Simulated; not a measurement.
## LiF with Cs replacing Li: Gradients around a point defect

Defect: Cs replacing Li, neutral cell, 54 atoms; a supercell of LiF (rock salt type, Fm-3m) built from a COD entry, with the ions relaxed around the defect (PBE).

Space group Fm-3m (No. 225); a = 12.0840 Å.

```
site  Wyckoff  site symmetry       x       y       z
  Cs       4a           m-3m  0.0000  0.0000  0.0000
 Li2      48h           m.m2  0.1727  0.1727  0.0000
 Li5      32f            .3m  0.3343  0.1657  0.1657
Li15      24e           4m.m  0.5000  0.5000  0.3428
 F28      32f            .3m  0.1661  0.1661  0.1661
 F30      24e           4m.m  0.5000  0.5000  0.2010
 F32      48i           m.m2  0.5000  0.3330  0.3330
 F41       4b           m-3m  0.5000  0.5000  0.5000
```

One atom of each set is listed; the run and its k-mesh use a cell of 54 atoms with edges of 8.54, 8.54, 8.54 Å.

The numbers come from a DFT calculation (r2SCAN, plane waves and PAW, scalar-relativistic, 500 eV cutoff, Γ-centred 3×3×3 k-points, Fermi–Dirac smearing 0.01 eV).

V_zz is the principal component of the electric field gradient with the largest magnitude, η = (V_xx − V_yy)/V_zz and C_Q = eQV_zz/h.

Moments used: Q(133Cs) = -3.430 mb; Q(7Li) = -40.10 mb. A dash for C_Q marks nuclei without such a moment.

Q: List the sites by distance from the defect with their parameters.

A: The run is not spin-polarised.

```json
{"site": "Cs", "atoms alike": "1", "distance (Å)": "0.00", "to the next image (Å)": "8.54", "V_zz (10²¹ V/m²)": "0.00", "η": "–", "C_Q (MHz)": "0"}
{"site": "F30", "atoms alike": "6", "distance (Å)": "2.43", "to the next image (Å)": "7.04", "V_zz (10²¹ V/m²)": "-4.37", "η": "0.00", "C_Q (MHz)": "–"}
{"site": "Li2", "atoms alike": "12", "distance (Å)": "2.95", "to the next image (Å)": "5.59", "V_zz (10²¹ V/m²)": "0.13", "η": "0.86", "C_Q (MHz)": "-0.122"}
{"site": "F28", "atoms alike": "8", "distance (Å)": "3.48", "to the next image (Å)": "6.05", "V_zz (10²¹ V/m²)": "0.38", "η": "0.00", "C_Q (MHz)": "–"}
{"site": "Li15", "atoms alike": "6", "distance (Å)": "4.14", "to the next image (Å)": "6.33", "V_zz (10²¹ V/m²)": "-0.13", "η": "0.00", "C_Q (MHz)": "0.123"}
{"site": "F32", "atoms alike": "12", "distance (Å)": "4.50", "to the next image (Å)": "4.50", "V_zz (10²¹ V/m²)": "-2.58", "η": "0.33", "C_Q (MHz)": "–"}
{"site": "Li5", "atoms alike": "8", "distance (Å)": "4.93", "to the next image (Å)": "4.93", "V_zz (10²¹ V/m²)": "<0.005", "η": "–", "C_Q (MHz)": "≈0"}
{"site": "F41", "atoms alike": "1", "distance (Å)": "6.04", "to the next image (Å)": "6.04", "V_zz (10²¹ V/m²)": "0.00", "η": "–", "C_Q (MHz)": "–"}
```

In the pure host every site is cubic and has no gradient, so all of these come from the defect and its images.

The impurity has 6 F at 2.43 Å.

The defect repeats with the cell of 54 atoms, so it feels its images. F32, Li5 and F41 lie about as near to a second image as to the first, so V_zz and η there (zeros too) aren't those beside a lone defect. The relaxation keeps the site symmetry m-3m of the start, so the impurity can't leave its site; a start off the site could end lower. With these PAW files V_zz is typically within 2 to 3 % of all-electron values, but misses above 10 % occur on Li. The cell keeps the host's lattice, and with the defect in it the r2SCAN pressure is 7 GPa. Where η is near 1 the sign of V_zz means little.

Time and hardware: the run behind this (54 atoms in its input) took 1.9 min of wall time on one thread of Arm Neoverse V1, with a peak memory of 2 GiB. The command was `dft run input.yaml --threads 1 --pin off --max-ram 3072MiB --backend cpu --events-out ev --progress --plain --runs-dir out`. The machine was shared with other jobs. The program was a development build.
